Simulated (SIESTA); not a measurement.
Runs of SIESTA 5.4.2 on PtS. The structure is cubic, space group F-43m (No. 216). Conventional cell: a = 5.791 Å, b = 5.791 Å, c = 5.791 Å, α = 90.00°, β = 90.00°, γ = 90.00°. Pt (site symmetry -43m) is surrounded by 4 S at 2.51 Å. S (site symmetry -43m) has 4 Pt at 2.51 Å as nearest neighbours. The cell comes from a database or a generator and needn't be the stable form of this composition.

| task | level | potentials or basis | spin | U | fixed moment (μB) | hubbard projector method | U from the first cycle | broadening (eV) | window from (eV) | window to (eV) | grid cutoff | other keys | gap on the mesh (eV) | pressure (GPa) | moment (μB) |
| --- | --- | --- | --- | --- | --- | --- | --- | --- | --- | --- | --- | --- | --- | --- | --- |
| density of states | PBEsol+U | PseudoDojo 0.4 standard (PBEsol files), SZP (energy shift 0.002 Ry) | collinear, random start | Pt d U = 6 eV | - | 1 | yes | 0.1 eV | -25 eV | 5 eV | 800 Ry | - | none | -16.0 | 0.00 |
| density of states | PBEsol+U | PseudoDojo 0.4 standard (PBEsol files), DZP (energy shift 0.002 Ry) | collinear, zero start | Pt d U = 8 eV | - | 1 | - | 0.1 eV | -10 eV | 15 eV | 500 Ry | mesh = 500 | none | -17.3 | 0.00 |
| density of states | PBE+U | PseudoDojo 0.4 standard (PBE files), DZ (energy shift 0.002 Ry) | collinear, ferromagnetic start | Pt d U = 1 eV | 0.0 | 2 | - | 0.2 eV | -10 eV | 10 eV | 800 Ry | - | - | (a) | 0.00 |
| atomic charges | LDA+U | PseudoDojo 0.4 standard (LDA files), DZP (energy shift 0.002 Ry) | collinear, ferromagnetic start | Pt d U = 7 eV | 0.0 | 2 | - | - | - | - | 800 Ry | - | - | -17.6 | 0.00 |

Alike in all rows: cell as given; k mesh 6 × 6 × 6; smearing fermi-dirac 0.05 eV; energy shift 0.002 Ry.

Problem. Estimate the missing entries.

Solution. (a) -6.4.

Caveats: the basis of atomic orbitals isn't converged, which shifts pressures, moduli and gaps; semicore shells carry a single zeta, which can move pressures by several GPa and volumes by a few percent (some runs); the total moment is fixed, so each spin has its own Fermi level (some runs); short orbitals over semicore shells can move pressures by several GPa (some runs); the basis has no polarisation orbitals (some runs).

A k mesh can miss the band edges, and the runs leave out spin-orbit coupling on Pt.

A gap of «none» marks a metal or a gap under the smearing width.

Run times: 4 timed runs behind this (inputs of 2 atoms) took 34 s to 2.4 min of wall time each, on one thread of Arm Neoverse V1. The hosts were shared with other jobs, which can slow a run.
